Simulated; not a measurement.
# A series in volume ratio on LuH₂

Plane-wave density functional theory, PAW datasets, Gaussian smearing 0.05 eV: equation of state, the given cell scaled in volume with shape and atoms relaxed at each volume. The results are calculated, by an electronic-structure code.

The cell before it is scaled or strained (space group Fm-3m, No. 225):
```
cell vectors (Å)
   0.0000     2.4963     2.4963
   2.4963     0.0000     2.4963
   2.4963     2.4963     0.0000
atoms (fractions of the cell vectors)
Lu  0.00000  0.00000  0.00000
H   0.25000  0.25000  0.25000
H   0.75000  0.75000  0.75000
```

Settings of every row: paw set soft_2; functional r2SCAN; spin treatment none; moment partition spheres; spin axis none; wave cutoff 500 eV; k mesh 12x12x12; symmetry use detected.

Atom hubbard u: 0 on all atoms.

```csv
row,volume ratio,V (Å³/atom),pressure (GPa),energy above given cell (meV per atom)
1,0.96,9.955,4.284,5.37
2,0.98,10.163,2.038,1.3
3,1,10.37,?,?
4,1.02,10.577,-1.858,1.23
5,1.04,10.785,-3.545,4.74
6,1.07,11.096,-5.792,13.86
```

Question: what pressure should row 3 give?

Worked fit of pressure. Take u = (V_r/V)^(2/3) − 1 with V_r = 10.577 Å³ an atom, which is twice the finite (Eulerian) strain; such expansions in the strain, on which the Birch-Murnaghan equation of state is built, carry the rest volume and the bulk modulus. The shown rows have u = 0.04123, 0.02698, 0, -0.0129, -0.03143. Least squares give pressure = −1.8549 + 135.472 × u + 325.63 × u² GPa; a straight line predicts inner rows, each left out in turn, worse (root mean square 0.19 against 0.0049 GPa). The rows lie off it by 0.000, 0.001, -0.003, 0.003, -0.001. The pressure vanishes at u = 0.0133, or V = 10.37 Å³ an atom, and there the bulk modulus with shape and atoms relaxed is B = −V dP/dV = (2/3)(1 + u) dP/du = 97.4 GPa. The withheld row has u = 0.01326, so the fit gives −1.8549 + 135.472 × (0.01326) + 325.63 × (0.01326)² = -0.001 GPa.

The calculation gave -0.003 GPa. The fit lies 0.002 GPa (0.02 % of the column's range) above it; its largest miss of a shown row is 0.003 GPa.

The other values of row 3: energy above given cell 0 meV per atom.

Cost: 6 of the runs behind this (r2SCAN single point; inputs of 3 atoms) took 1.7 to 8.9 s of wall time each (median 1.9 s), on 4 threads of Arm Neoverse V2. Launch command: `dft run input.yaml --threads 4 --pin off --max-ram 7168MiB --backend cpu --events-out ev --progress --plain --runs-dir out`. The hosts were shared, so the times are rough. The program was a development build.
